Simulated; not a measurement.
**BaReH₆: competing structures**

Level of theory: DFT PBE, scalar-relativistic, plane waves, PAW. All cells share a 420 eV cutoff and Γ-centred k meshes spaced at most about 0.3 Å⁻¹ (about 0.25 or finer for metals, 2π included). Spin is collinear in cells that carry moments; the others ran without spin or lost their moments.

Energies over the elements count from the elements' standard structures at the same level (H₂ as a molecule), with no fitted energy shifts.

These are static total energies at zero pressure. Larger cells and other orderings weren't all tried, so the list isn't exhaustive. Weakly bound directions are ill-defined at this level, which has no dispersion term (P4/mmm), and this can change margins and order among such cells. Spin–orbit coupling, which can matter for Re, is left out. Kohn–Sham gaps at this level usually fall short of measured ones. With hydrogen, zero-point motion can shift formation energies by some tens of meV/atom. Another magnetic order may lie lower.

Invented guesses were relaxed alike, and ends that match in structure, energy and magnetic state were merged. ΔE counts from the first row. Coordination counts H atoms around Ba and Re (those within 1.25 times the shortest such distance or 1.15 times the sum of covalent radii). The ends were matched against large subsets of the Crystallography Open Database and the Materials Project, so a missing match doesn't prove that a structure is unreported.

| # | reached from | type and space group | atoms | Å³/atom | coordination | ΔE (meV/atom) | gap on mesh (eV) | moments | in databases |
| --- | --- | --- | --- | --- | --- | --- | --- | --- | --- |
| 1 | LiVF6 type (Fm-3m) | Fm-3m (No. 225) | 8 | 19.6 | Ba 6, Re 6 | 0 | 1.87 | parallel, 1.1 μB | no match |
| 2 | CeGa6Pd type (P4/mmm) | P4/mmm (No. 123) | 8 | 12.0 | Ba 8, Re 8 | 61 | 0.00 | none | no match |
| 3 | random cell | P6/mmm (No. 191) | 8 | 13.6 | Ba 6, Re 6 | 998 | 0.00 | parallel, 1.6 μB | no match |

The lowest: Space group Fm-3m (No. 225), cubic, a = 8.565 Å. Ba is surrounded by 6 H at 2.52 Å; Re is surrounded by 6 H at 1.76 Å; H is surrounded by 1 Re at 1.76 Å, 4 H at 2.49 Å and 1 Ba at 2.52 Å. Its energy over the elements is +0.189 eV/atom. It can't be a ground state, since the elements alone are lower. An observed structure of this formula, if there is one, may be missing.

```cif
data_structure
_symmetry_space_group_name_H-M 'Fm-3m'
_symmetry_Int_Tables_number 225
_cell_length_a 8.5647
_cell_length_b 8.5647
_cell_length_c 8.5647
_cell_angle_alpha 90.000
_cell_angle_beta 90.000
_cell_angle_gamma 90.000
_cell_volume 628.26
loop_
_atom_site_label
_atom_site_type_symbol
_atom_site_symmetry_multiplicity
_atom_site_Wyckoff_symbol
_atom_site_fract_x
_atom_site_fract_y
_atom_site_fract_z
_atom_site_occupancy
Ba1 Ba 4 a 0.00000 0.00000 0.00000 1
Re1 Re 4 b 0.50000 0.00000 0.00000 1
H1 H 24 e 0.50000 0.79451 0.00000 1
```

The second: Space group P4/mmm (No. 123), tetragonal, a = 3.065 Å, c = 10.257 Å. Around Ba lie 8 H at 2.51 Å and 4 Ba at 3.07 Å; around Re lie 8 H at 1.86 Å; H on a site of symmetry 4mm has 4 Ba at 2.51 Å, 1 H at 2.52 Å and 8 H at 3.07–3.20 Å; H on a site of symmetry 2mm has 2 Re at 1.86 Å, 5 H at 2.11–2.17 Å, 8 H at 3.03–3.07 Å and 2 H at 3.20 Å. Counting H atoms around Ba and Re, the first has Ba 6, Re 6 and the second has Ba 8, Re 8. Cells relaxed within their symmetry can be saddle points. Some types were kept out of the candidates beforehand, so the set may lack a known form.
